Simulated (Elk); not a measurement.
## A metal with nuclear charge 75.82 (Re–Os)

In a virtual crystal each site holds one averaged atom with a fractional nuclear charge, a model of a random alloy or of doping without local disorder.

Elk 11.2.3 (with local patches), all-electron APW+lo, PBEsol, scalar-relativistic bands, R·Kmax = 7.5, lmax = 8, energies extrapolated to zero smearing, Fermi–Dirac smearing of 0.054 eV, spheres of 2.28 bohr, meshes bcc 18×18×18, fcc 18×18×18, hcp 17×17×9; all structures at 12.67 Å³/atom, hcp at c/a = 1.62. For eight real non-magnetic metals such differences agreed with a second LAPW code within 2 meV/atom on the same meshes, but the meshes themselves leave up to 10 meV/atom. N(EF) comes from the interpolated density of states. The volume was set, not relaxed.

| structure | E − E(bcc, no spin) (meV/atom) | N(EF), interpolated DOS (states/eV/atom) |
| --- | --- | --- |
| bcc | 0.0 | 1.08 |
| fcc | ? | ? |
| hcp | -989.1 | 0.53 |

Give the missing entry: row "fcc", column "N(EF), interpolated DOS (states/eV/atom)".

0.69.

Fill in "E − E(bcc, no spin) (meV/atom)" for the row "fcc".

-812.6.

Timing: 3 timed runs behind this took 55 s to 2.1 min of wall time each, on one thread of Arm Neoverse N1. Launch command: `OMP_NUM_THREADS=1 elk`. The hosts were shared with other jobs, which can slow a run.
